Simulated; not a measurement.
**Al₃Cu: computed properties**

Computed with DFT PBE, scalar-relativistic, plane waves, PAW.

Cutoff 420 eV; k points 18×18×18 on the computed 4-atom cell (Γ-centred); Gaussian smearing, width 0.10 eV; no spin polarisation.

The structure is relaxed at this level of theory with its symmetry kept, and needn't be the ground state of this composition.

```cif
data_structure
_symmetry_space_group_name_H-M 'R-3m:H'
_symmetry_Int_Tables_number 166
_cell_length_a 2.8564
_cell_length_b 2.8564
_cell_length_c 25.8188
_cell_angle_alpha 90.000
_cell_angle_beta 90.000
_cell_angle_gamma 120.000
_cell_volume 182.43
loop_
_atom_site_label
_atom_site_type_symbol
_atom_site_symmetry_multiplicity
_atom_site_Wyckoff_symbol
_atom_site_fract_x
_atom_site_fract_y
_atom_site_fract_z
_atom_site_occupancy
Al1 Al 6 c 0.00000 0.00000 0.75555 1
Al2 Al 3 a 0.00000 0.00000 0.00000 1
Cu1 Cu 3 b 0.66667 0.33333 0.83333 1
```

Formation energy from the elements' standard states (uncorrected)?

-0.054 eV/atom.

Kohn–Sham band gap?

none (metal).

Density of states at the Fermi level?

1.5 states/eV per cell.

Orbital (Löwdin) character within 0.5 eV of the Fermi level?

Al 3p 56 %, Al 3s 23 %, unprojected 7 %.

Bader charge by site (e)?

Al (2 in the cell) 0.48, Al (1 in the cell) -0.07, Cu (1 in the cell) -0.89.

The cell was found from a structure generator's guess, not taken from experiment. Löwdin shares on free-atom orbitals overweight diffuse shells.

Wall-clock times with 4 atoms in the input, where recorded: PBE single point, 5.4 min; PBE cell relaxation, 6.6 min. They ran on one thread of Intel Xeon at 2.5 GHz (Skylake/Cascade Lake). Launch command: `dft run input.yaml --threads 1 --pin off --max-ram 2560MiB --backend cpu --events-out ev --progress --plain --runs-dir out`. This isn't a like-for-like benchmark. The hosts were shared with other jobs. The program was a development build.
